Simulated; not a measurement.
Method: DFT PBE, scalar-relativistic, plane waves, PAW. All cells share a 420 eV cutoff and Γ-centred k meshes spaced at most about 0.3 Å⁻¹ (about 0.25 or finer for metals, 2π included). No spin polarisation.

Formation energies are uncorrected and refer to the elements' standard structures at the same level.

All energies are static (0 K, no zero-point motion). Larger cells and other orderings weren't all tried, so the list isn't exhaustive. These runs have no spin–orbit coupling, which can matter for Te. The reference forms of Se and Te are held partly by dispersion forces, which this level lacks.

A search for MgCd2TeSe2 gave 4 distinct relaxed structures. Coordination counts Se or Te atoms around Cd and Mg (for each partner element, those within 1.25 times its shortest distance or 1.15 times the sum of covalent radii, where it is the nearest in units of that sum or under 1.3; the shortest distance is added where it is long for a bond). Cells relaxed within their symmetry can be saddle points.

Problem. What is the best candidate for MgCd2TeSe2?

Solution. The one with space group P-3m1 (No. 164), reached from: LiSmCu2P2 type (P-3m1). It has a = 4.086 Å, c = 10.140 Å, 24.4 Å³/atom, no gap on the mesh. Around Mg lie 6 Se at 2.81 Å; Cd is surrounded by 3 Se at 2.88 Å and 3 Te at 3.02 Å; Te is surrounded by 6 Cd at 3.02 Å; around Se lie 3 Mg at 2.81 Å and 3 Cd at 2.88 Å. Its energy over the elements is −0.63 eV/atom. Whether it is stable depends on the other phases of the system, which aren't compared here. An observed structure of this formula, if there is one, may be missing.

```xyz
6
Lattice="4.0858 0.0000 0.0000 -2.0429 3.5384 0.0000 0.0000 0.0000 10.1396" Properties=species:S:1:pos:R:3 pbc="T T T"
Mg    0.0000    0.0000    5.0698
Cd    2.0429    1.1795    8.2562
Cd    0.0000    2.3590    1.8834
Te    0.0000    0.0000    0.0000
Se    2.0429    1.1795    3.5413
Se    0.0000    2.3590    6.5983
```

Problem. How much higher is the P4/mmm structure with 32.2 Å³/atom and coordination Mg 4, Cd 2 (reached from: random cell)?

Solution. 0.58 eV/atom. It has no gap on its mesh.

Problem. How much higher is the P4/mmm structure with 30.3 Å³/atom and coordination Mg 2, Cd 4 from 3.2 Å (reached from: BaTi2As2O type (P4/mmm))?

Solution. 0.62 eV/atom. It has no gap on its mesh.
